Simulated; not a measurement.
All numbers below come from DFT PBE, scalar-relativistic, plane waves, PAW. Settings: cutoff 420 eV, Γ-centred meshes spaced at most about 0.3 Å⁻¹, and about 0.25 Å⁻¹ or finer for metals (2π included), Gaussian smearing. Collinear spin in cells that started with moments and kept them past the coarse steps, no spin elsewhere.

Formation energies are uncorrected and refer to the elements' standard structures at the same level (N₂ as a molecule).

A relaxed structure of FeNiC6N6 has 17.64 Å³/atom, +0.49 eV/atom against the elements, no gap on its mesh, a net moment of 0.11 μB/atom:

```cif
data_structure
_symmetry_space_group_name_H-M 'P 1'
_symmetry_Int_Tables_number 1
_cell_length_a 7.0425
_cell_length_b 7.0425
_cell_length_c 7.0425
_cell_angle_alpha 60.000
_cell_angle_beta 60.000
_cell_angle_gamma 60.000
_cell_volume 246.98
loop_
_atom_site_label
_atom_site_type_symbol
_atom_site_fract_x
_atom_site_fract_y
_atom_site_fract_z
_atom_site_occupancy
Fe1 Fe 0.00000 0.00000 0.00000 1
Ni1 Ni 0.50000 0.50000 0.50000 1
C1 C 0.80936 0.19064 0.19064 1
C2 C 0.19064 0.80936 0.19064 1
C3 C 0.19064 0.19064 0.80936 1
C4 C 0.19064 0.80936 0.80936 1
C5 C 0.80936 0.19064 0.80936 1
C6 C 0.80936 0.80936 0.19064 1
N1 N 0.69229 0.30771 0.30771 1
N2 N 0.30771 0.69229 0.30771 1
N3 N 0.30771 0.30771 0.69229 1
N4 N 0.30771 0.69229 0.69229 1
N5 N 0.69229 0.30771 0.69229 1
N6 N 0.69229 0.69229 0.30771 1
```

**Question.** Predict cell, energy and gap of CoNiC6N6 with the same space group and Wyckoff sites.

**Answer.** CoNiC6N6 has a = 9.945 Å: 17.56 Å³/atom, +0.45 eV/atom against the elements, no gap on its mesh, a net moment of 0.07 μB/atom. The volume per atom changes by -0.5 % and the formation energy by -0.05 eV/atom (from unrounded values). Covalent radii: Fe 1.32 Å, Co 1.26 Å; electronegativities 1.83 and 1.88. Co has 6 C at 1.87 Å; Ni has 6 N at 1.94 Å; C has 1 N at 1.16 Å and 1 Co at 1.87 Å; around N lie 1 C at 1.16 Å and 1 Ni at 1.94 Å.

```cif
data_structure
_symmetry_space_group_name_H-M 'Fm-3m'
_symmetry_Int_Tables_number 225
_cell_length_a 9.9446
_cell_length_b 9.9446
_cell_length_c 9.9446
_cell_angle_alpha 90.000
_cell_angle_beta 90.000
_cell_angle_gamma 90.000
_cell_volume 983.47
loop_
_atom_site_label
_atom_site_type_symbol
_atom_site_symmetry_multiplicity
_atom_site_Wyckoff_symbol
_atom_site_fract_x
_atom_site_fract_y
_atom_site_fract_z
_atom_site_occupancy
Co1 Co 4 a 0.00000 0.00000 0.00000 1
Ni1 Ni 4 b 0.50000 0.00000 0.00000 1
C1 C 24 e 0.18848 0.00000 0.00000 1
N1 N 24 e 0.30537 0.00000 0.00000 1
```

The two cells were relaxed from separate starts that ended on the same group and sites; neither need be the stable form of its compound. The reference form of C is held partly by dispersion forces, which this level lacks. Another magnetic order may lie lower. Cells relaxed within their symmetry can be saddle points.

Of two of the runs behind this (PBE cell relaxation; inputs of 14 atoms), the shorter took 86 s of wall time and the longer 2 min, on one thread of AMD EPYC 9R45 (Zen 5). Launch command: `dft run input.yaml --threads 1 --pin off --max-ram 2560MiB --backend cpu --events-out ev --progress --plain --runs-dir out`. The hosts were shared with other jobs. The program was a development build.
